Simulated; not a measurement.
Input

```yaml
crystal:
  lattice:
    - [2.2601227397, 0.0, 0.0]
    - [0.0, 2.2601227397, 0.0]
    - [0.0, 0.0, 2.2601227397]
  atoms:
    - { symbol: Co, position: [0.0, 0.0, 0.0], spin: 1.933 }
hamiltonian:
  xc: revpbe
  pseudopotentials:
    kind: paw
    paw:
      Co: "pseudopotentials/Co.paw"
basis:
  ecutwfc: 420
  fft_grid_basis: typed
kpoints:
  mp_grid: { grid: [15, 15, 15], shift: [0, 0, 0] }
magnetization:
  spin_polarized: true
scf:
  occupations: { method: fermi_dirac, width: 0.05 }
  lower_state_search: "off"
output:
  stress: true
  write_density: true
  write_potential: true
  elf: true
  volumetric_format: npy
```

and its output:

```
Engine: dft, aarch64-unknown-linux-gnu
Pseudopotentials: kind: paw
Pseudopotential: Co, paw, valence charge 17, recommended cutoff 420 eV (normal) 
Functional definition: revPBE
  parameter kappa = 1.245
  parameter beta = 0.06672455060314922
  exchange = pbe_x(kappa = kappa, mu = beta*pi^2/3)
  correlation = pbe_c(beta = beta)
Crystal: 1 atoms, lattice volume = 11.545 Å³
Basis set: ecut = 420 eV, 251 PW (Γ)
Bands: 14, of which v1, the nominal top of the filled ones, is band 9 counted from 1 (8 counted from 0)
Symmetry: 48 space group operations
Space group: Pm-3m (ITA 221), of the structure as read, at distance tolerance 2.3e-5 Å
Magnetic group: BNS 221.92 (UNI 1594), of the structure as read, at distance tolerance 2.3e-5 Å
k-points: 120 of 3375
Non-local potential: Co, projectors of the file, l = 0: 3, l = 1: 2, l = 2: 3, l = 3: 1
PAW form: soft (Blöchl's): semilocal exchange-correlation on the pseudo side does not see the compensation charge
PAW frozen core: Co, regenerated for the run's functional, and the local potential with it (the file was generated under x = pbe(κ = 0.804, μ = 0.2195149727645171), c = pbe(β = 0.06672455060314922))
PAW one-centre angular grid: Co, 590 points (default); XC on 64 Gauss nodes
Initial density: superposition of atomic densities (chi_scale 0.1, normalization cell)
Starting moments: Σ|m| = 1.933 μB on 1 of 1 site
Initial wavefunctions: pseudopotential atomic-orbital guess
Functional: x = revpbe(κ = 1.245, μ = 0.2195149727645171), c = pbe(β = 0.06672455060314922)
iter 1 solved again at ethr=3.15e-4 eV; its pass at ethr=3.10e-3 eV (dr2=5.35e-2 eV) is discarded
SCF iter   1: F=—  HF=-5128.677728 eV  |F-HF|=—  |Δ(HF+E_count)|=         —  Δρ=2.80e-2 (↑2.76e-2 ↓2.80e-2)  dr2=5.36e-2  dr2_m=6.41e-2  M=1.718 μB ∫|m|=1.726 μB  β_m=0.30  ethr=3.15e-4  ⟨swp⟩=1.0  Hψ=22096  notcnv=0
SCF iter   2: F=—  HF=-5128.720951 eV  |F-HF|=—  |Δ(HF+E_count)|=   4.32e-2  Δρ=2.36e-2 (↑1.65e-2 ↓2.36e-2)  dr2=1.59e-2  dr2_m=3.68e-2  M=1.717 μB ∫|m|=1.734 μB  β_m=0.30  ethr=3.15e-4  ⟨swp⟩=2.4  Hψ=5544  notcnv=0
SCF iter   3: F=—  HF=-5128.749068 eV  |F-HF|=—  |Δ(HF+E_count)|=   2.81e-2  Δρ=1.70e-2 (↑1.26e-2 ↓1.70e-2)  dr2=6.55e-3  dr2_m=2.09e-2  M=1.711 μB ∫|m|=1.737 μB  β_m=0.30  ethr=9.33e-5  ⟨swp⟩=3.0  Hψ=5552  notcnv=0  defer=1
SCF iter   4: F=—  HF=-5128.766825 eV  |F-HF|=—  |Δ(HF+E_count)|=   1.78e-2  Δρ=1.20e-2 (↑1.20e-2 ↓9.58e-3)  dr2=7.40e-4  dr2_m=1.22e-2  M=1.706 μB ∫|m|=1.739 μB  β_m=0.30  ethr=3.85e-5  ⟨swp⟩=2.0  Hψ=6398  notcnv=0  defer=2
SCF iter   5: F=—  HF=-5128.776305 eV  |F-HF|=—  |Δ(HF+E_count)|=   9.48e-3  Δρ=8.75e-3 (↑8.75e-3 ↓7.81e-3)  dr2=1.40e-4  dr2_m=7.22e-3  M=1.705 μB ∫|m|=1.744 μB  β_m=1.00  ethr=4.35e-6  ⟨swp⟩=2.2  Hψ=5142  notcnv=0  defer=2
SCF iter   6: F=—  HF=-5128.783348 eV  |F-HF|=—  |Δ(HF+E_count)|=   7.04e-3  Δρ=2.20e-3 (↑2.20e-3 ↓2.07e-3)  dr2=9.60e-6  dr2_m=4.69e-4  M=1.697 μB ∫|m|=1.755 μB  β_m=1.00  ethr=8.22e-7  ⟨swp⟩=2.7  Hψ=7078  notcnv=0  defer=8
SCF iter   7: F=—  HF=-5128.785683 eV  |F-HF|=—  |Δ(HF+E_count)|=   2.34e-3  Δρ=1.02e-3 (↑8.75e-4 ↓1.02e-3)  dr2=1.02e-5  dr2_m=7.67e-5  M=1.697 μB ∫|m|=1.760 μB  β_m=1.00  ethr=5.65e-8  ⟨swp⟩=2.1  Hψ=6227  notcnv=0  defer=8
SCF iter   8: F=—  HF=-5128.787301 eV  |F-HF|=—  |Δ(HF+E_count)|=   1.62e-3  Δρ=1.06e-3 (↑5.66e-4 ↓1.06e-3)  dr2=5.08e-5  dr2_m=2.95e-5  M=1.699 μB ∫|m|=1.764 μB  β_m=1.00  ethr=5.65e-8  ⟨swp⟩=2.0  Hψ=5472  notcnv=0  defer=8
SCF iter   9: F=—  HF=-5128.788388 eV  |F-HF|=—  |Δ(HF+E_count)|=   1.09e-3  Δρ=1.00e-3 (↑2.99e-4 ↓1.00e-3)  dr2=7.85e-5  dr2_m=2.04e-5  M=1.702 μB ∫|m|=1.767 μB  β_m=0.30  ethr=5.65e-8  ⟨swp⟩=2.0  Hψ=5566  notcnv=0  defer=8
Mixer restart at iter 9: flushing history
spin-set hold released at iteration 9 (site moments contracting): the magnetisation degrees of freedom join the quasi-Newton model from the next iteration; the mixer history was flushed
SCF iter  10: F=—  HF=-5128.789065 eV  |F-HF|=—  |Δ(HF+E_count)|=   6.77e-4  Δρ=8.09e-4 (↑5.28e-4 ↓8.09e-4)  dr2=1.26e-5  dr2_m=3.71e-5  M=1.703 μB ∫|m|=1.769 μB  β_m=0.65  ethr=5.65e-8  ⟨swp⟩=2.0  Hψ=5449  notcnv=0  defer=8
SCF iter  11: F=—  HF=-5128.789987 eV  |F-HF|=—  |Δ(HF+E_count)|=   9.23e-4  Δρ=2.25e-3 (↑1.04e-3 ↓2.25e-3)  dr2=6.61e-4  dr2_m=4.62e-5  M=1.710 μB ∫|m|=1.776 μB  β_m=0.51  ethr=5.65e-8  ⟨swp⟩=2.4  Hψ=5770  notcnv=0  defer=8
SCF iter  12: F=—  HF=-5128.789851 eV  |F-HF|=—  |Δ(HF+E_count)|=   1.37e-4  Δρ=7.82e-4 (↑7.82e-4 ↓4.70e-4)  dr2=8.13e-6  dr2_m=3.96e-5  M=1.711 μB ∫|m|=1.777 μB  β_m=0.76  ethr=5.65e-8  ⟨swp⟩=2.5  Hψ=5833  notcnv=0  defer=8
SCF iter  13: F=—  HF=-5128.789863 eV  |F-HF|=—  |Δ(HF+E_count)|=   1.21e-5  Δρ=2.37e-4 (↑2.37e-4 ↓3.40e-5)  dr2=3.25e-6  dr2_m=1.65e-6  M=1.713 μB ∫|m|=1.780 μB  β_m=0.88  ethr=4.78e-8  ⟨swp⟩=2.0  Hψ=5163  notcnv=0  defer=8
SCF iter  14: F=—  HF=-5128.789863 eV  |F-HF|=—  |Δ(HF+E_count)|=   6.65e-8  Δρ=4.38e-5 (↑4.38e-5 ↓2.27e-5)  dr2=2.13e-7  dr2_m=3.73e-8  M=1.713 μB ∫|m|=1.780 μB  β_m=0.94  ethr=1.91e-8  ⟨swp⟩=1.6  Hψ=3851  notcnv=0  defer=8
SCF iter  15: F=-5128.789863 eV  HF=-5128.789863 eV  |F-HF|=2.97e-9  |Δ(HF+E_count)|=   3.10e-9  Δρ=5.76e-6 (↑2.31e-6 ↓5.76e-6)  dr2=3.25e-9  dr2_m=4.47e-10  M=1.713 μB ∫|m|=1.780 μB  ethr=5.88e-10  ⟨swp⟩=8.3  Hψ=19111  notcnv=0
SCF 1 converged in 15 iterations: F = -5128.789863 eV  dr2 = 3.25e-9
SCF converged after 15 iterations
Magnetization: 1.7134 μB (9.3567 up, 7.6433 down)
Absolute magnetization: 1.7805 μB (∫|ρ↑−ρ↓|, with the PAW one-centre terms)
Spin contamination: 0.0181 ħ² per cell (⟨S²⟩ above its minimum at these occupations)
Per-site moments (μB) at R_I (Å): [(1.7199355310082478, 0.9323006301262499)]
Free energy (F): -5128.789863 eV
Harris-Foulkes:  -5128.789863 eV  (|F-HF|=2.97e-9)
Internal energy: -5128.777567 eV  (E = F + TS)
E sigma→0 (E₀):  -5128.783715 eV
Entropy (-TS):   -0.012295 eV (-12.295 meV/atom)
Fermi energy:    17.708758 eV
--- Per-component energies (eV) ---
  E_band       = -265.044855
  E_kinetic    = 455.592564
  E_local      = -3018.744660  (includes V_loc(G=0)·N_el)
  E_nonlocal   = 457.499089
  E_hartree    = 1269.941502
  E_xc         = -158.916833
  E_vxc        = -204.837891  (∫ρ·V_xc dr)
  E_paw        = -1522.000136  (= ΣΔE_a)
  E_vpaw       = -494.441096  (= ΣTr[D̂ρ^β])
  E_aug_tail   = 0.000071  (compensation charges beyond the density's cutoff)
  E_ewald      = -2612.116210
  E_core_change = -0.032954  (= ΣΔE_core)
  E_smearing   = -0.012295  (= −TS)
  E_closure    = 0.000000  (closes the sum)
  Σ components = -5128.789863   (vs F -5128.789863, Δ=0.00e0)
--- Stress (GPa, compression-positive) ---
       21.631887       0.000000       0.000000
        0.000000      21.631887       0.000000
        0.000000       0.000000      21.631887
  P = ⅓ Tr σ = 21.6319 GPa (216.319 kbar)
--- Band table (eV; the first three rows and the last of 240) ---
  k-point 0 ↑: bands = ["-78.7056", "-41.6744", "-41.6744", "-41.6744", "8.8313", "13.0155", "13.0155", "16.7805", "16.7805", "16.7805", "37.6960", "37.6960", "37.6960", "41.7605"]
  k-point 1 ↑: bands = ["-78.7028", "-41.6940", "-41.6727", "-41.6727", "8.9736", "13.0376", "13.0914", "16.7183", "16.7183", "16.7855", "35.9990", "37.8904", "37.8904", "41.7639"]
  k-point 2 ↑: bands = ["-78.6952", "-41.7495", "-41.6680", "-41.6680", "9.3894", "13.1007", "13.3140", "16.5456", "16.5456", "16.7997", "33.1816", "38.4565", "38.4565", "41.7722"]
  k-point 119 ↓: bands = ["-76.4510", "-39.9933", "-39.9926", "-39.9926", "14.7732", "14.8400", "14.8400", "19.6167", "19.6167", "29.7231", "30.6383", "30.6383", "30.7712", "36.0520"]
```

The revPBE equation of state behind this took 2.8 s of wall time on 2 threads of Arm Neoverse V1. The host was shared, and the program was a development build.
